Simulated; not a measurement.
Runs of the program on MnF2. The structure is monoclinic, space group C2/m (No. 12). The conventional cell has a = 5.440 Å, b = 3.335 Å, c = 3.836 Å, α = 90.00°, β = 90.04°, γ = 90.00°. Around Mn (site symmetry 2/m) lie 6 F at 2.03 to 2.25 Å. F (site symmetry m) is surrounded by 3 Mn at 2.03 to 2.25 Å. The cell comes from a database or a generator and needn't be the stable form of this composition.

| level | spin | fixed moment (μB) | cutoff (eV) | gap on the mesh (eV) | pressure (GPa) | moment (μB) | largest force (eV/Å) |
| --- | --- | --- | --- | --- | --- | --- | --- |
| LDA+U | collinear, ferromagnetic start | 4.0 | 373 | - | -8.2 | - | (b) |
| LDA+U | collinear, random start | - | 373 | 2.76 | -1.2 | 5.00 | (a) |
| PBE+U | collinear, ferromagnetic start | - | 374 | 2.99 | 9.7 | 5.00 | 1.38 |
| PBE+U | collinear, random start | - | 374 | 2.99 | 9.7 | 5.00 | 1.38 |

Alike in all rows: task single point; potentials or basis all-electron LAPW, scalar-relativistic; Mn d U = 5 eV; cell as given; k mesh 7 × 7 × 5; smearing gaussian 0.05 eV; basis error allowed 0.002 eV/atom.

Question: Estimate the missing entries.

Answer: (a) 1.50; (b) 1.71.

Caveats: the magnetic state may not be the lowest; U is the effective U less J, on atomic orbitals that reach past the spheres; forces of over 1 eV/Å show positions far from the minimum, so gaps and moduli don't describe the material at rest; an odd mesh through Γ misses points on the zone boundary, where band edges often lie (some runs); a cell with one magnetic atom can't hold antiferromagnetic order, which such compounds often take (some runs); the total moment is fixed, so each spin has its own Fermi level (some runs).

Wall-clock times with 3 atoms in the input: PBE+U single point (2 runs), 32 to 33 s each; LDA+U single point (2 runs), 30 to 64 s each. They ran on 4 threads of Intel Xeon at 2.5 GHz (Skylake/Cascade Lake). Launch command: `dft run input.yaml --threads 4 --pin off --max-ram 12288MiB --backend cpu --events-out ev --progress --plain --runs-dir out`. This isn't a like-for-like benchmark. The hosts were shared with other jobs. The program was a development build.
